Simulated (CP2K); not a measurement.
**BIr under changes of volume**

One of the cells (10.240 Å³/atom); the others are scaled copies at fixed shape and fractional positions:

```xyz
2
Lattice="2.7359 0.0000 0.0000 0.0000 2.7359 0.0000 0.0000 0.0000 2.7359" Properties=species:S:1:pos:R:3 pbc="T T T"
B     1.3680    1.3680    1.3680
Ir    0.0000    0.0000    0.0000
```

The cell was built by a generator and needn't be a form met in nature.

| Quantity | Value |
| --- | --- |
| Program | CP2K 2026.2 |
| Functional | LDA |
| Potentials or basis | GTH_POTENTIALS B GTH-PADE-q3, Ir GTH-PADE-q17; TZVP-MOLOPT-PBE-GTH basis |
| Density cutoff | 6123 eV |
| k mesh | 10 × 10 × 10 |
| Occupations | fermi-dirac, width 0.01 eV |
| Spin | no spin polarisation |

```tsv
volume (Å³/atom)	energy over the lowest point (meV/atom)	pressure (GPa)
9.625	0.00	-57.8
9.830	?	?
10.035	165.29	-73.5
10.240	259.53	-80.0
10.444	364.88	-84.8
10.649	475.78	-88.8
10.854	591.33	-91.9
```

Problem. What does the run at 9.830 Å³/atom give?

Solution. Energy over the lowest point 78.13 meV/atom; pressure -66.1 GPa.

Worked out: A Birch-Murnaghan fit of order 3 (a polynomial in V^(-2/3)) to the other rows has no minimum within the range. It gives 77.01 meV/atom at 9.830 Å³/atom, against the run's 78.13, and -dE/dV = -64.4 GPa, against -66.1.

Energies are extrapolated to zero smearing.

Caveats: the basis of atomic orbitals isn't converged, which shifts pressures, moduli and gaps.

Run times: 7 timed runs behind this (LDA single point; inputs of 2 atoms) needed 94 s to 2.8 min of wall time each (median 2.5 min), on one thread of Arm Neoverse V2. Launch command: `OMP_NUM_THREADS=1 cp2k.psmp -i bir_eos.inp -o bir_eos.out`. The hosts were shared, so the times are rough.
